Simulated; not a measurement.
P started at a second open point in zincblende InP, 129 atoms, charge −1

All numbers come from an electronic-structure code (PAW, plane waves, no spin–orbit coupling) at the single k point (¼, ¼, ¼) without its symmetry partners. The atoms were relaxed with PBEsol in a fixed cell; other functionals are single points on those atoms unless said otherwise. The valence top and gap of the host come from its small cell on a dense mesh, with the band extrema sought between the mesh points, lined up by the mean potential, PBEsol gap 0.57 eV, HSE06 gap 1.44 eV. The charge correction uses an assumed dielectric constant of 12.5.

Cell: a = 16.626 Å, b = 16.626 Å, c = 16.626 Å, α = 60.00°, β = 60.00°, γ = 60.00°.

Nearest atoms after relaxation, from the placed atom (for vacancies from the middle of the vacant sites): P at 2.22 Å, In at 2.44 Å, In at 2.50 Å, In at 2.96 Å, P at 3.18 Å, P at 3.34 Å, P at 3.41 Å.

Chemical potentials μ are those of reference phases of the elements at zero temperature by the same functional (the usual solids, diamond for C, grey Sn, and the molecules H2, N2, O2, F2, Cl2, Br2 and S8).

```
functional  E(defect) − E(host) − Σ nμ + q·E_VBM (eV)  monopole (eV)  alignment (eV)  formation energy at E_F = VBM (eV)  moment (μB)             wall time, shared host
    PBEsol                                       3.31           0.11           -0.04                                3.38  0 (no spin)  35 s on NVIDIA GB200 (relaxation)
     HSE06                                       4.25           0.11           -0.03                                4.33  0 (no spin)            2.8 min on NVIDIA GB200
```

HSE06 one-electron levels near the gap (the ten most localised at most), from the host's valence top, not corrected for the charge's images:

| level (eV) | spin | filling | atoms sharing it | element of the atom with most weight |
| --- | --- | --- | --- | --- |
| -0.07 | both | 2.00 | 89.5 | spread |
| -0.04 | both | 2.00 | 88.4 | spread |
| 0.38 | both | 2.00 | 9.8 | P |
| 0.79 | both | 2.00 | 7.3 | P |

All elements are taken at their own reference at once; growth conditions shift these energies, within the limits that competing phases set.

One k point and a cell of this size can leave errors of several tenths of an eV in such numbers.

The added P has bonded to a host P atom at 2.22 Å, the length of an ordinary P–P single bond, and has two In neighbours at 2.44 and 2.50 Å, close to the host's In–P bond length. The In at 2.96 Å is at most weakly bound. The interstitial is thus built into the network through a homopolar bond, which phosphorus forms readily.

The two filled, P-centred levels at 0.38 and 0.79 eV lie low in the gap and near its middle. They probably derive from lone-pair and P–P antibonding states, which the more electropositive In neighbours stabilise too little to push into the valence band. Being filled, they could capture holes.

The formation energy of this charge state falls as the Fermi level rises, but stays positive across the gap with both functionals. The higher HSE06 value probably reflects in part a deeper valence top, from which the added electron is counted. Without the neutral and positive states, the results don't show whether the interstitial actually acts as an acceptor.
